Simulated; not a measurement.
Computed with DFT PBE, scalar-relativistic, plane waves, PAW. All cells share a 420 eV cutoff and Γ-centred k meshes spaced about 0.3 Å⁻¹ or finer (0.25 for metals, 2π included). No spin polarisation.

These relaxed cells of NaAg₂ both derive from the fcc lattice, more or less distorted, and differ in how Na and Ag are arranged on its sites.

Cell 1.

```xyz
6
Lattice="3.0784 0.0000 0.0000 0.0000 3.0784 0.0000 0.0000 0.0000 13.0023" Properties=species:S:1:pos:R:3 pbc="T T T"
Na    1.5392    1.5392    4.2016
Na    1.5392    1.5392    8.8007
Ag    0.0000    0.0000   11.1023
Ag    0.0000    0.0000    1.9001
Ag    0.0000    0.0000    6.5012
Ag    1.5392    1.5392    0.0000
```

Cell 2.

```xyz
3
Lattice="3.0420 0.0000 0.0000 -1.5210 2.6344 0.0000 0.0000 0.0000 7.4593" Properties=species:S:1:pos:R:3 pbc="T T T"
Na    0.0000    0.0000    0.0000
Ag    0.0000    1.7563    2.5587
Ag    1.5210    0.8781    4.9006
```

Q: Which ordering is lower in energy, and by how much?

A: Cell 1 (P4/mmm) is lower; cell 2 (P-3m1) lies 27 meV/atom higher. Cell 1, 20.5 Å³/atom, no gap on its mesh: Na is surrounded by 4 Na at 3.08 Å and 8 Ag at 3.17 Å; around Ag on a site of symmetry 4mm lie 4 Ag at 2.89 Å, 4 Ag at 3.08 Å and 4 Na at 3.17 Å; Ag on a site of symmetry 4/mmm has 4 Ag at 3.08 Å and 8 Na at 3.17 Å; Ag on a second site of symmetry 4/mmm is surrounded by 8 Ag at 2.89 Å and 4 Ag at 3.08 Å. Cell 2, 19.9 Å³/atom, no gap on its mesh: Na has 6 Na at 3.04 Å and 6 Ag at 3.10 Å; Ag has 9 Ag at 2.93–3.04 Å and 3 Na at 3.10 Å. Another cell of the search lies lower still, by 121 meV/atom.

The k mesh leaves some 4 meV/atom of noise in the energy of each metallic cell. Cells relaxed within their symmetry can be saddle points. Other orderings may lie lower.

Cost: 3 of the runs behind this (PBE cell relaxation; inputs of 3 to 6 atoms) took 56 s to 3.4 min of wall time each, on one thread of Arm Neoverse N1. Launch command: `dft run input.yaml --threads 1 --pin off --max-ram 2560MiB --backend cpu --events-out ev --progress --plain --runs-dir out`. The hosts were shared, so the times are rough. The program was a development build.
